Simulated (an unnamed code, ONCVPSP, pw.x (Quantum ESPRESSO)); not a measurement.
Cu: does the ONCV potential hold in the solid?

copper, optimised norm-conserving Vanderbilt (ONCV), made with ONCVPSP 4.0.1.1 (patched build) (PBEsol, scalar-relativistic). Core [Ne] 3s2, reference 3p6 3d10 4s1. Waves: 4s: rc 2.15 bohr, ncon 4, nbas 8, qcut 3.2 1/bohr, 3 projectors, debl 3.8 Ha; 3p: rc 1.00 bohr, ncon 4, nbas 8, qcut 15.1 1/bohr, 2 projectors, debl 3.2 Ha; 3d: rc 1.50 bohr, ncon 4, nbas 9, qcut 9.9 1/bohr, 1 projector; f scattering state at 0.34 Ha: rc 2.05 bohr, ncon 3, nbas 6, qcut 5.3 1/bohr, 2 projectors, debl 2.8 Ha. Local part: polynomial inside 0.90 bohr (lpopt 5, dvloc0 0 Ha). Core correction: none.

Crystal test: sc Cu in pw.x 7.5, no spin, 14³ k-points, Fermi–Dirac smearing 0.01 Ry, cutoffs 125/500 Ry. The lattice is a test structure that the element need not adopt, and mesh and smearing are coarse.

pw.x input:

```
&control
  calculation='scf', prefix='x', pseudo_dir='./', outdir='./tmp', tstress=.true., disk_io='none'
/
&system
  ibrav=0, nat=1, ntyp=1, ecutwfc=125, ecutrho=500, nbnd=17,
  occupations='smearing', smearing='fd', degauss=0.01
/
&electrons
  conv_thr=1e-09, mixing_beta=0.4, electron_maxstep=70
/
ATOMIC_SPECIES
Cu 1.0 Cu.UPF
CELL_PARAMETERS angstrom
  2.36076247 0.00000000 0.00000000
  0.00000000 2.36076247 0.00000000
  0.00000000 0.00000000 2.36076247
ATOMIC_POSITIONS crystal
Cu 0.0000 0.0000 0.0000
K_POINTS automatic
14 14 14 0 0 0
```

```bash
pw.x < Cu.scf.in > Cu.scf.out
```

**Question.** How does the run end?

**Answer.** It converges; the pressure is 6.03 GPa against -0.11 GPa from all-electron LAPW. This is a poor potential for the solid. The generator flags a localised state at positive energy (f at 39 eV). Atomic configuration tests: 1 of 4 tests not solved or not reliable. The log shows:

```
     estimated scf accuracy    <       0.28617931 Ry
     iteration #  2     ecut=   125.00 Ry     beta= 0.40
     total energy              =    -286.20015834 Ry
     estimated scf accuracy    <       0.08461019 Ry
     iteration #  3     ecut=   125.00 Ry     beta= 0.40
     total energy              =    -286.21188562 Ry
     estimated scf accuracy    <       0.00135803 Ry
     iteration #  4     ecut=   125.00 Ry     beta= 0.40
     c_bands:  1 eigenvalues not converged
     c_bands:  1 eigenvalues not converged
     total energy              =    -286.21226945 Ry
     estimated scf accuracy    <       0.00081329 Ry
     iteration #  5     ecut=   125.00 Ry     beta= 0.40
     total energy              =    -286.21237751 Ry
     estimated scf accuracy    <       0.00001426 Ry
     iteration #  6     ecut=   125.00 Ry     beta= 0.40
     total energy              =    -286.21238104 Ry
     estimated scf accuracy    <       0.00000090 Ry
     iteration #  7     ecut=   125.00 Ry     beta= 0.40
     total energy              =    -286.21238155 Ry
     estimated scf accuracy    <       0.00000020 Ry
     iteration #  8     ecut=   125.00 Ry     beta= 0.40
     c_bands:  1 eigenvalues not converged
     total energy              =    -286.21238161 Ry
     estimated scf accuracy    <       0.00000002 Ry
     iteration #  9     ecut=   125.00 Ry     beta= 0.40
     the Fermi energy is    13.6270 ev
!    total energy              =    -286.21238162 Ry
     estimated scf accuracy    <          1.7E-10 Ry
     smearing contrib. (-TS)   =      -0.00128225 Ry
     The total energy is F=E-TS. E is the sum of the following terms:
     one-electron contribution =    -168.32235256 Ry
     hartree contribution      =      95.92522636 Ry
     xc contribution           =     -30.01141333 Ry
     ewald contribution        =    -183.80255985 Ry
     convergence has been achieved in   9 iterations
          total   stress  (Ry/bohr**3)                   (kbar)     P=       60.28
     Message from routine punch:
     Nothing written, as per user request (disk_io='none')
```

One of the runs behind this, made with ONCVPSP, took 4.8 s (wall time) on one thread of Arm Neoverse V1. Launch command: `oncvpsp.x < Cu.dat > Cu.out`. The host was shared, so the time is rough.
